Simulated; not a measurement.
**Fe2Cu2Ge4O13 — 57Fe Mössbauer parameters**

Cell: a Materials Project structure (computed, not necessarily an observed phase), ions relaxed with PBE at fixed cell.

```
Fe Cu Ge O
1.0
     4.96754    0.00000    0.00000
     0.00000    8.70946    0.00000
    -1.30064    0.00000   12.12889
Fe Cu Ge O
4 4 8 26
Direct
  0.95570 0.06155 0.62271
  0.04430 0.56155 0.37729
  0.04430 0.93845 0.37729
  0.95570 0.43845 0.62271
  0.96040 0.99767 0.87501
  0.03960 0.49767 0.12499
  0.03960 0.00233 0.12499
  0.96040 0.50233 0.87501
  0.60658 0.75000 0.50799
  0.39342 0.25000 0.49201
  0.39551 0.75000 0.99433
  0.60449 0.25000 0.00567
  0.32842 0.75000 0.74476
  0.67158 0.25000 0.25524
  0.48029 0.75000 0.24062
  0.51971 0.25000 0.75938
  0.79840 0.41971 0.00274
  0.20160 0.91971 0.99726
  0.20160 0.58029 0.99726
  0.79840 0.08029 0.00274
  0.27601 0.75000 0.43392
  0.72399 0.25000 0.56608
  0.87253 0.42091 0.25896
  0.12747 0.92091 0.74104
  0.12747 0.57909 0.74104
  0.87253 0.07909 0.25896
  0.20814 0.42587 0.49563
  0.79186 0.92587 0.50437
  0.79186 0.57413 0.50437
  0.20814 0.07413 0.49563
  0.55381 0.75000 0.87094
  0.44619 0.25000 0.12906
  0.22451 0.25000 0.66357
  0.77549 0.75000 0.33643
  0.43549 0.25000 0.34926
  0.56451 0.75000 0.65074
  0.36625 0.25000 0.88660
  0.63375 0.75000 0.11340
  0.72920 0.08459 0.75268
  0.27080 0.58459 0.24732
  0.27080 0.91541 0.24732
  0.72920 0.41541 0.75268
```

Sites (sets of like atoms) are named by element and the number of their first atom in this list.

The numbers come from a DFT calculation (PBE, plane waves and PAW, scalar-relativistic, collinear spin, 420 eV cutoff, Γ-centred 7×4×3 k-points, Fermi–Dirac smearing 0.05 eV). Start moments as typed (μB): 5 5 -5 -5 -1 -1 1 1 0 0 0 0 0 0 0 0 0 0 0 0 0 0 0 0 0 0 0 0 0 0 0 0 0 0 0 0 0 0 0 0 0 0 by atom. The program fits them to the shells of the files, so those used differ somewhat.

Isomer shifts (against α-Fe) follow from the electron density at the nucleus, δ = α(ρ − ρ₀), with α = -0.366 mm s⁻¹ a₀³ and ρ₀ = 14904.00 a₀⁻³ from a line fitted to 10 measured compounds at this level of theory (rms miss 0.11 mm/s). ΔE_Q = ½eQV_zz(1 + η²/3)^½ with Q = 0.160 b for the 14.4 keV state. B_c is the Fermi-contact field along the atom's own moment; orbital and dipolar fields are not included.

(1) Where do the absorption lines lie when the magnetic splitting is averaged out (above the ordering temperature, with the gradients of this state)?

(2) And the six lines of Fe from the contact field alone, leaving the quadrupole term aside?

Results:

(1) Fe (4 atoms a cell): δ = 0.63, |ΔE_Q| = 0.53 mm/s, a doublet at 0.37 and 0.89 mm/s.

(2) With |B_c| = 31.0 T and nuclear moments 0.090604 and -0.15532 μN the lines lie at -4.38, -2.27, -0.16, 1.42, 3.53, 5.63 mm/s, in the ratio 3:2:1:1:2:3 for a powder. High-spin Fe(III) in oxides shows about 50 T, so a measured sextet would be far wider.

The largest force is 0.3 eV/Å, so the atoms aren't at the calculated equilibrium and relaxing them would move these values. With these PAW files V_zz is typically within 2 to 3 % of all-electron values, but misses above 10 % occur on Fe. The magnetic order is the one that the run reached from its start moments, not necessarily the measured one. Semilocal functionals underestimate the core's spin polarisation, so contact fields of ionic iron come out too small in magnitude.

The run behind this (42 atoms in its input) took 6.1 min of wall time on 4 threads of Intel Xeon 6975P-C (Granite Rapids), with a peak memory of 7.3 GiB. Command: `dft run input.yaml --threads 4 --pin off --max-ram 10240MiB --backend cpu --events-out ev --progress --plain --runs-dir out`. The host was shared with other jobs. The program was a development build.
